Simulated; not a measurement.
# ZrB under changes of volume

One of the cells (16.324 Å³/atom); the others are scaled copies at fixed shape and fractional positions:

```
Zr B
1.0
     3.30629    0.00000    0.00000
     0.00000    3.35484    0.00000
     0.00000    0.00000    2.94334
Zr B
1 1
Direct
  0.00000 0.50000 0.14302
  0.50000 0.00000 0.76847
```

The cell was built by a generator and needn't be a form met in nature.

* Program: an electronic-structure code
* Functional: PBE
* Potentials or basis: all-electron LAPW, scalar-relativistic
* Cutoff: 221 eV (chosen from the basis error)
* Basis error allowed: 0.0005 eV/atom
* k mesh: 8 × 8 × 9
* Occupations: fermi-dirac, width 0.05 eV
* Spin: no spin polarisation

```tsv
volume (Å³/atom)	energy over the lowest point (meV/atom)	pressure (GPa)	largest force (eV/Å)
15.344	0.00	-10.4	0.426
15.671	23.46	-12.5	0.347
15.997	51.06	-14.4	0.274
16.324	82.33	-16.1	0.204
16.650	116.86	-17.6	0.139
16.977	154.30	-19.0	0.078
17.303	?	?	?
```

Task: What does the run at 17.303 Å³/atom give?

Result: Energy over the lowest point 194.31 meV/atom; pressure -20.2 GPa; largest force 0.021 eV/Å.

Worked out: A Birch-Murnaghan fit of order 3 (a polynomial in V^(-2/3)) to the other rows has no minimum within the range. It gives 194.18 meV/atom at 17.303 Å³/atom, against the run's 194.31, and -dE/dV = -20.2 GPa, against -20.2.

Energies are extrapolated to zero smearing.

Time and hardware: 7 timed runs behind this (PBE single point; inputs of 2 atoms) needed 38 to 39 s of wall time each (median 39 s), on one thread of Arm Neoverse V1. Launch command: `dft run input.yaml --threads 1 --pin off --max-ram 3072MiB --backend cpu --events-out ev --progress --plain --runs-dir out`. The hosts were shared with other jobs. The program was a development build.
